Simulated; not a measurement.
Level of theory: DFT PBE, scalar-relativistic, plane waves, PAW. Settings: cutoff 420 eV, Γ-centred meshes spaced at most about 0.3 Å⁻¹, and about 0.25 Å⁻¹ or finer for metals (2π included), Gaussian smearing. No spin polarisation.

All energies are static (0 K, no zero-point motion).

Two forms of Ti₃H₂ were relaxed alike.

1.

Space group I4/mmm (No. 139). a = 2.948 Å, b = 2.948 Å, c = 13.195 Å, α = 90.00°, β = 90.00°, γ = 90.00°
```tsv
atom	site	symmetry	x	y	z
Ti	4e	4mm	0.5000	0.5000	0.1552
Ti	2a	4/mmm	0.0000	0.0000	0.0000
H	4d	-4m2	0.0000	0.5000	0.2500
```

2.

Space group R-3m:H (No. 166). a = 2.945 Å, b = 2.945 Å, c = 21.802 Å, α = 90.00°, β = 90.00°, γ = 120.00°
```
atom  site  symmetry       x       y       z
  Ti    6c        3m  0.0000  0.0000  0.7803
  Ti    3a       -3m  0.0000  0.0000  0.0000
   H    6c        3m  0.6667  0.3333  0.7215
```

Question: Which form is favoured at zero pressure, and by what margin per atom?

Answer: They are level within the accuracy (1 meV/atom apart, with cell 1 the lower in these runs). Cell 1 has space group I4/mmm (No. 139), 11.5 Å³/atom and no gap on its mesh; cell 2 has the anti-tetradymite type, space group R-3m (No. 166), 10.9 Å³/atom and no gap. Counting H atoms around Ti (those within 1.25 times the shortest such distance or 1.15 times the sum of covalent radii, 1.27 where that leaves under three; the shortest distance is added where it exceeds 1.18 times the sum of covalent radii; a slash parts the counts of unlike sites), cell 1 has Ti 4/8 from 3.6 Å and cell 2 has Ti 3/6. In cell 1, Ti on a site of symmetry 4mm is surrounded by 4 H at 1.93 Å and 8 Ti at 2.92–2.95 Å; around Ti on a site of symmetry 4/mmm lie 12 Ti at 2.92–2.95 Å; H is surrounded by 4 Ti at 1.93 Å and 4 H at 2.08 Å. In cell 2, Ti on a site of symmetry 3m is surrounded by 3 H at 2.13 Å and 12 Ti at 2.87–3.01 Å; around Ti on a site of symmetry -3m lie 6 H at 2.08 Å; H is surrounded by 6 Ti at 2.08–2.13 Å. Both come from invented guesses. The lowest form computed isn't among them: it has space group P-3m1 (No. 164), 11.6 Å³/atom and lies 27 meV/atom below the best shown.

The k mesh leaves some 4 meV/atom of noise in the energy of each metallic cell. With hydrogen, zero-point motion can shift such differences by 10 meV/atom or more. Cells relaxed within their symmetry can be saddle points. Some candidate types were left out of the draw beforehand, so a known form may be missing.
